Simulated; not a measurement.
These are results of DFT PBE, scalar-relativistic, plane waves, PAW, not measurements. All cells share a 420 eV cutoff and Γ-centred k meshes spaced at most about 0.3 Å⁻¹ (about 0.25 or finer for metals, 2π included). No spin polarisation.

All energies are static (0 K, no zero-point motion).

Two relaxed structures of Al3Bi2O:

A.

```cif
data_structure
_symmetry_space_group_name_H-M 'P-3m1'
_symmetry_Int_Tables_number 164
_cell_length_a 4.3402
_cell_length_b 4.3402
_cell_length_c 9.6989
_cell_angle_alpha 90.000
_cell_angle_beta 90.000
_cell_angle_gamma 120.000
_cell_volume 158.22
loop_
_atom_site_label
_atom_site_type_symbol
_atom_site_symmetry_multiplicity
_atom_site_Wyckoff_symbol
_atom_site_fract_x
_atom_site_fract_y
_atom_site_fract_z
_atom_site_occupancy
Al1 Al 2 c 0.00000 0.00000 0.32470 1
Al2 Al 1 a 0.00000 0.00000 0.00000 1
Bi1 Bi 2 d 0.33333 0.66667 0.18557 1
O1 O 1 b 0.00000 0.00000 0.50000 1
```

B.

```cif
data_structure
_symmetry_space_group_name_H-M 'Pmm2'
_symmetry_Int_Tables_number 25
_cell_length_a 3.0671
_cell_length_b 4.8492
_cell_length_c 9.2924
_cell_angle_alpha 90.000
_cell_angle_beta 90.000
_cell_angle_gamma 90.000
_cell_volume 138.20
loop_
_atom_site_label
_atom_site_type_symbol
_atom_site_symmetry_multiplicity
_atom_site_Wyckoff_symbol
_atom_site_fract_x
_atom_site_fract_y
_atom_site_fract_z
_atom_site_occupancy
Al1 Al 1 d 0.50000 0.50000 0.13709 1
Al2 Al 1 d 0.50000 0.50000 0.81572 1
Al3 Al 1 b 0.00000 0.50000 0.50085 1
Bi1 Bi 1 a 0.00000 0.00000 0.97110 1
Bi2 Bi 1 c 0.50000 0.00000 0.37626 1
O1 O 1 b 0.00000 0.50000 0.69899 1
```

Question: Which would you expect to be lower, and how large is the difference?

Answer: A is lower, by 74 meV/atom. A has space group P-3m1 (No. 164), 26.4 Å³/atom and no gap on its mesh; B has space group Pmm2 (No. 25), 23.0 Å³/atom and no gap. Counting Al or Bi atoms around O (for each partner element, those within 1.25 times its shortest distance or 1.15 times the sum of covalent radii, where it is the nearest in units of that sum or under 1.3), A has O 2 and B has O 3. The lower one is the more open, so pressure narrows the difference. In A, around Al on a site of symmetry 3m lie 1 O at 1.70 Å, 3 Bi at 2.85 Å and 1 Al at 3.15 Å; Bi is surrounded by 3 Al at 2.85 Å and 3 Al at 3.09 Å; O has 2 Al at 1.70 Å; 1 more site not described. In B, Al on its first site has 3 Al at 2.99–3.07 Å, 6 Bi at 3.26–3.29 Å and 2 Al at 3.71 Å; Bi on its first site has 2 Bi at 3.07 Å, 8 Al at 3.21–3.26 Å and 2 O at 3.50 Å; O is surrounded by 3 Al at 1.84–1.88 Å, 2 O at 3.07 Å and 2 Bi at 3.50 Å; 3 more sites not described. Both come from invented guesses. The lowest form computed isn't among them: it has space group Amm2 (No. 38), 23.9 Å³/atom and lies 23 meV/atom below the best shown.

Spin–orbit coupling, which can matter for Bi, is left out. Cells relaxed within their symmetry can be saddle points. Some candidate types were left out of the draw beforehand, so a known form may be missing.
